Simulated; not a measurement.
**Relaxing germanium (omega (AlB2-type))**

The calculation used DFT, PBE, plane waves (420 eV) with PAW, scalar-relativistic.

k-point mesh 8×8×11, Fermi-Dirac smearing 0.1 eV, no spin polarisation. Cell and atoms relax.

Starting structure:

```yaml
crystal:
  lattice:
    - [4.77273, 0.00000, 0.00000]
    - [-2.38636, 4.13331, 0.00000]
    - [0.00000, 0.00000, 2.92568]
  atoms:
    - { symbol: Ge, position: [0.00000, 0.00000, 0.00000] }
    - { symbol: Ge, position: [0.33333, 0.66667, 0.50000] }
    - { symbol: Ge, position: [0.66667, 0.33333, 0.50000] }
```

Question: What cell does the relaxation end in?

Answer: P6/mmm with a = 4.909 Å, c = 2.786 Å (c/a = 0.568); 19.38 Å³ per atom against 19.24 at the start (0.7 %).

Question: How much energy does the relaxation gain?

Answer: 18.4 meV per atom.

Path of the relaxation (the plane waves are chosen anew near the end, which can shift the energy a little):

```tsv
step	E − E(final) (meV/atom)	V (Å³/atom)	P (GPa)	max force (eV/Å)
0	18.42	19.238	1.04	0.000
1	5.54	19.563	-0.36	0.000
2	5.16	19.036	1.22	0.000
3	0.65	19.460	-0.21	0.000
4	0.07	19.394	-0.05	0.000
5	0.05	19.382	-0.01	0.000
6	0.00	19.382	0.00	0.000
```

The PBE relaxation behind this (3 atoms in its input) took 38 s of wall time on one thread (processor not recorded). The program was a development build.
